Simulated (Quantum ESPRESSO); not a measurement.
Write the native input for Quantum ESPRESSO 7.5 that does the following.

```
Task                : single point
Functional          : PBEsol
Potentials or basis : SSSP 1.3 efficiency PBE
Cutoff              : 748 eV
Density cutoff      : 5987 eV
k mesh              : 10 × 10 × 10
Occupations         : fermi-dirac, width 0.05 eV
Spin                : collinear spin, ferromagnetic start
Starting moments    : [2.0, 0.0] μB
Hubbard terms       : Co d U = 5 eV
Hubbard projectors  : ortho-atomic
Mixing beta         : 0.3
Most SCF iterations : 120
SCF threshold       : 4e-10 Ry
```

CoP:

```
Co P
1.0
     0.00000    2.31079    2.31079
     2.31079    0.00000    2.31079
     2.31079    2.31079    0.00000
Co P
1 1
Direct
  0.50000 0.50000 0.50000
  0.00000 0.00000 0.00000
```

The cell was built by a generator and needn't be a form met in nature.

The input as run:

pw.in

```
&CONTROL
  calculation = 'scf'
  prefix = 'pwscf'
  outdir = './tmp'
  pseudo_dir = './pseudo'
  tprnfor = .true.
  tstress = .true.
  disk_io = 'low'
/
&SYSTEM
  ibrav = 0
  nat = 2
  ntyp = 2
  ecutwfc = 55
  ecutrho = 440
  nbnd = 21
  input_dft = 'pbesol'
  occupations = 'smearing'
  smearing = 'fd'
  degauss = 0.00367493
  nspin = 2
  starting_magnetization(1) = 0.1176
  starting_magnetization(2) = 0
/
&ELECTRONS
  conv_thr = 4d-10
  electron_maxstep = 120
  mixing_beta = 0.3
/
ATOMIC_SPECIES
Co    58.9332 Co_pbe_v1.2.uspp.F.UPF
P     30.9738 P.pbe-n-rrkjus_psl.1.0.0.UPF
CELL_PARAMETERS bohr
   0.0000000000    4.3667602315    4.3667602315
   4.3667602315    0.0000000000    4.3667602315
   4.3667602315    4.3667602315    0.0000000000
ATOMIC_POSITIONS bohr
Co     4.3667602315    4.3667602315    4.3667602315
P      0.0000000000    0.0000000000    0.0000000000
K_POINTS automatic
10 10 10 0 0 0
HUBBARD {ortho-atomic}
U Co-3d 5.0
```

pp_density.in

```
&INPUTPP
  prefix = 'pwscf'
  outdir = './tmp'
  filplot = 'density.dat'
  plot_num = 0
/
&PLOT
  nfile = 1
  filepp(1) = 'density.dat'
  iflag = 3
  output_format = 6
  fileout = 'density.cube'
/
```

pp_potential.in

```
&INPUTPP
  prefix = 'pwscf'
  outdir = './tmp'
  filplot = 'potential.dat'
  plot_num = 11
/
&PLOT
  nfile = 1
  filepp(1) = 'potential.dat'
  iflag = 3
  output_format = 6
  fileout = 'potential.cube'
/
```

pp_spin.in

```
&INPUTPP
  prefix = 'pwscf'
  outdir = './tmp'
  filplot = 'spin.dat'
  plot_num = 6
/
&PLOT
  nfile = 1
  filepp(1) = 'spin.dat'
  iflag = 3
  output_format = 6
  fileout = 'spin.cube'
/
```

Potentials or basis: SSSP 1.3 efficiency PBE.

The run is started by

```console
$ OMP_NUM_THREADS=1 pw.x -in pw.in > pw.out
$ OMP_NUM_THREADS=1 pp.x -in pp_density.in > pp_density.out
$ OMP_NUM_THREADS=1 pp.x -in pp_potential.in > pp_potential.out
$ OMP_NUM_THREADS=1 pp.x -in pp_spin.in > pp_spin.out
```

It gave:

| Item | Value |
| --- | --- |
| Pressure | 4.5 GPa |
| Band gap on the k mesh | none (metal or under the smearing width) |
| Net moment | 0.60 μB per cell |
| Absolute moment | 1.21 μB per cell |
| Site moments | Co +0.89; P -0.19 μB |
| Valence electrons inside the program's atomic spheres | Co 15.35; P 2.72 |

Caveat: the potentials were made for another functional, which shifts forces and pressure; a cell with one magnetic atom can't hold antiferromagnetic order, which such compounds often take; the U is typed as a test and isn't derived for this compound.

Run time: 93 s on 1 thread of Arm Neoverse V2 (shared host), peak memory 0.17 GiB.
